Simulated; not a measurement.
**CeSi₂Ni: settings compared**

The input file (plane waves):

```yaml
crystal:
  lattice:
    - [4.14588, 0.0, 0.0]
    - [2.07294, -8.192886, 0.0]
    - [0.0, 0.0, -4.108032]
  atoms:
    - { symbol: Si, position: [0.4572, 0.0856, 0.75] }
    - { symbol: Si, position: [0.5428, 0.9144, 0.25] }
    - { symbol: Ce, position: [0.1087, 0.7826, 0.75] }
    - { symbol: Ce, position: [0.8913, 0.2174, 0.25] }
    - { symbol: Si, position: [0.7483, 0.5034, 0.75] }
    - { symbol: Si, position: [0.2517, 0.4966, 0.25] }
    - { symbol: Ni, position: [0.3179, 0.3642, 0.75] }
    - { symbol: Ni, position: [0.6821, 0.6358, 0.25] }
  symmetry: { tolerance: 0.0003 }
kpoints:
  mp_grid: { grid: [5, 5, 5], shift: [0, 0, 0] }
magnetization:
  spin_polarized: false
scf:
  occupations: { method: fermi_dirac }
hamiltonian:
  pseudopotentials: { kind: paw }
  xc: pbe
basis:
  ecutwfc: 420
output:
  forces: true
  stress: true
  eigenvalues: true
relax:
  max_steps: 40
  cell: {}
```

The command:

```bash
dft run input.yaml --threads 1 --pin off --max-ram 2560MiB --backend cpu --events-out ev --progress --plain --runs-dir out
```

Origin of the cell: a known structure type with other elements, at an estimated volume, so it need not be a known compound.

The smearing width isn't typed, so it takes its default of 0.1 eV.

Output of this run (shortened):

```
SCF iter   1: F=—  HF=-27380.591150 eV  Δρ=5.46e-3  dr2=8.27e-2
SCF iter   2: F=—  HF=-27380.590109 eV  Δρ=2.53e-3  dr2=2.64e-2
SCF iter   3: F=—  HF=-27380.588623 eV  Δρ=1.93e-3  dr2=6.55e-3
SCF iter   4: F=—  HF=-27380.587947 eV  Δρ=3.58e-4  dr2=5.88e-4
SCF iter   5: F=—  HF=-27380.587873 eV  Δρ=1.36e-4  dr2=5.75e-5
SCF iter   6: F=—  HF=-27380.587845 eV  Δρ=5.87e-5  dr2=5.92e-6
SCF iter   7: F=—  HF=-27380.587845 eV  Δρ=4.34e-5  dr2=2.22e-6
SCF iter   8: F=—  HF=-27380.587844 eV  Δρ=9.45e-6  dr2=2.06e-7
SCF iter   9: F=-27380.587844 eV  HF=-27380.587844 eV  Δρ=3.03e-6  dr2=1.93e-8
relax step   1: F+E_penalty+E_count = -27380.587844 eV  Δ(F+E_penalty+E_count) = +0.000e0 eV  max|allowed force component| = 5.577e-1 eV/Å  Δτ_max = 0.0000 Å  P = -1.995 GPa  Ω = 139.536 Å³ […]
relax step   2: F+E_penalty+E_count = -27380.615336 eV  Δ(F+E_penalty+E_count) = -2.749e-2 eV  max|allowed force component| = 5.792e-1 eV/Å  Δτ_max = 0.1000 Å  P = +0.109 GPa  Ω = 136.278 Å³ […]
relax step   3: F+E_penalty+E_count = -27380.656272 eV  Δ(F+E_penalty+E_count) = -4.094e-2 eV  max|allowed force component| = 9.438e-2 eV/Å  Δτ_max = 0.0644 Å  P = +0.104 GPa  Ω = 136.441 Å³ […]
relax step   4: F+E_penalty+E_count = -27380.657235 eV  Δ(F+E_penalty+E_count) = -9.633e-4 eV  max|allowed force component| = 3.432e-2 eV/Å  Δτ_max = 0.0045 Å  P = +0.066 GPa  Ω = 136.462 Å³ […]
relax step   5: F+E_penalty+E_count = -27380.657407 eV  Δ(F+E_penalty+E_count) = -1.722e-4 eV  max|allowed force component| = 8.663e-3 eV/Å  Δτ_max = 0.0020 Å  P = +0.012 GPa  Ω = 136.513 Å³ […]
relax step   6: F+E_penalty+E_count = -27380.656935 eV  Δ(F+E_penalty+E_count) = +4.722e-4 eV  max|allowed force component| = 8.664e-3 eV/Å  Δτ_max = 0.0000 Å  P = +0.010 GPa  Ω = 136.513 Å³  stress off target by 2.95e-2 GPa […]
SCF 6 converged in 6 iterations: F = -27380.656935 eV  dr2 = 1.11e-11
basis re-selected at this cell: Δ(F+E_penalty+E_count) = +4.722e-4 eV, ΔP = -0.002 GPa vs the last step (what re-selecting the basis moved, of the pressure what is left beyond the Pulay corre […]
SCF converged after 6 iterations
Free energy (F): -27380.656935 eV
Harris-Foulkes:  -27380.656935 eV  (|F-HF|=0.00e0)
Internal energy: -27380.338217 eV  (E = F + TS)
E sigma→0 (E₀):  -27380.497576 eV
Entropy (-TS):   -0.318718 eV (-39.840 meV/atom)
Fermi energy:    13.383055 eV
--- Per-component energies (eV) ---
  E_band       = -660.668640
  E_kinetic    = 1487.955889
  E_local      = -11579.748559  (includes V_loc(G=0)·N_el)
  E_nonlocal   = 1269.966495
  E_hartree    = 5028.767132
  E_xc         = -848.215082
  E_vxc        = -916.332850  (∫ρ·V_xc dr)
  E_paw        = -16259.541047  (= ΣΔE_a)
  E_vpaw       = -980.045084  (= ΣTr[D̂ρ^β])
  E_aug_tail   = 0.001093  (compensation charges beyond the density's cutoff)
  E_ewald      = -6479.524139
  E_smearing   = -0.318718  (= −TS)
  Σ components = -27380.656935   (vs F -27380.656935, Δ=0.00e0)
--- Forces (eV/Å), atoms counted from 1 ---
  atom   1  Si     0.000000     0.000849     0.000000
  atom   2  Si     0.000000    -0.000849     0.000000
  atom   3  Ce     0.000000     0.000787     0.000000
  atom   4  Ce     0.000000    -0.000787     0.000000
  atom   5  Si     0.000000    -0.000221     0.000000
  atom   6  Si     0.000000     0.000221     0.000000
  atom   7  Ni     0.000000     0.008664     0.000000
  atom   8  Ni     0.000000    -0.008664     0.000000
  max |Σ_I F_I| component: 0.00e0 eV/Å
--- Stress (GPa, compression-positive) ---
        0.029538       0.000000       0.000000
        0.000000      -0.013200       0.000000
        0.000000       0.000000       0.013677
  P = ⅓ Tr σ = 0.0100 GPa (0.100 kbar)
--- Relaxed structure (5 steps of the walk, 5 accepted, 1 SCFs on fresh bases) ---
  F+E_penalty+E_count = -27380.656935 eV   max|allowed force component| = 8.664e-3 eV/Å   (the final SCF, on the basis selected at the relaxed cell)
  cell:  # Å, volume = 136.5127 Å³
    - [4.120715, 0.0, 0.0]
    - [2.060357, -8.154966, 0.0]
    - [0.0, 0.0, -4.062359]
  atoms:
    - { symbol: Si, position: [0.459976, 0.080047, 0.750000] }
    - { symbol: Si, position: [0.540024, 0.919953, 0.250000] }
    - { symbol: Ce, position: [0.106602, 0.786796, 0.750000] }
    - { symbol: Ce, position: [0.893398, 0.213204, 0.250000] }
    - { symbol: Si, position: [0.750751, 0.498498, 0.750000] }
    - { symbol: Si, position: [0.249249, 0.501502, 0.250000] }
    - { symbol: Ni, position: [0.319132, 0.361735, 0.750000] }
    - { symbol: Ni, position: [0.680868, 0.638265, 0.250000] }
```

The same input was run again with these changes:

1. `hamiltonian.xc` pbe → lda; `kpoints.mp_grid.grid` [5, 5, 5] → [8, 8, 8]
2. `kpoints.mp_grid.grid` [5, 5, 5] → [6, 6, 6]; `basis.ecutwfc` 420 → "250 eV"; `accuracy` default → medium
3. `scf.mixing.algorithm` default → broyden; `scf.mixing.beta` default → 0.1
4. `relax.max_displacement` default → 5.0; `scf.max_iter` default → 80

```
 run        end  SCF iterations  volume (Å³/atom)  max force component (eV/Å)  moment (μB)  ΔE(σ→0) (meV/atom)
base  converged              43             17.06                       0.009            –                   0
   1  converged              58             16.11                       0.001            –                   –
   2  converged             188             17.08                       0.001            –              706.83
   3  converged              67             17.06                       0.009            –                0.00
   4  converged              43             17.07                       0.001            –                0.00
```

Energies are compared only where functional, datasets, charge and starting cell are the same.

Not properties of the system: run 2 (too coarse or loose: `basis.ecutwfc` = "250 eV").

Caveats of the base run: f shells without a U or exact exchange are poorly placed; no spin polarisation, so a magnetic state may lie lower; no spin-orbit coupling, though heavy elements are present; the k mesh is coarse if the cell is a metal; the relaxation held the start's symmetry, so the end may be a saddle point.

Run 2: the cutoff lies below the datasets' advice.

Time of the base run: 85 s on 1 thread of Intel(R) Xeon(R) Platinum 8375C CPU @ 2.90GHz (Ice Lake), with other jobs on the host, peak memory 0.6 GiB, from the program's own first density.
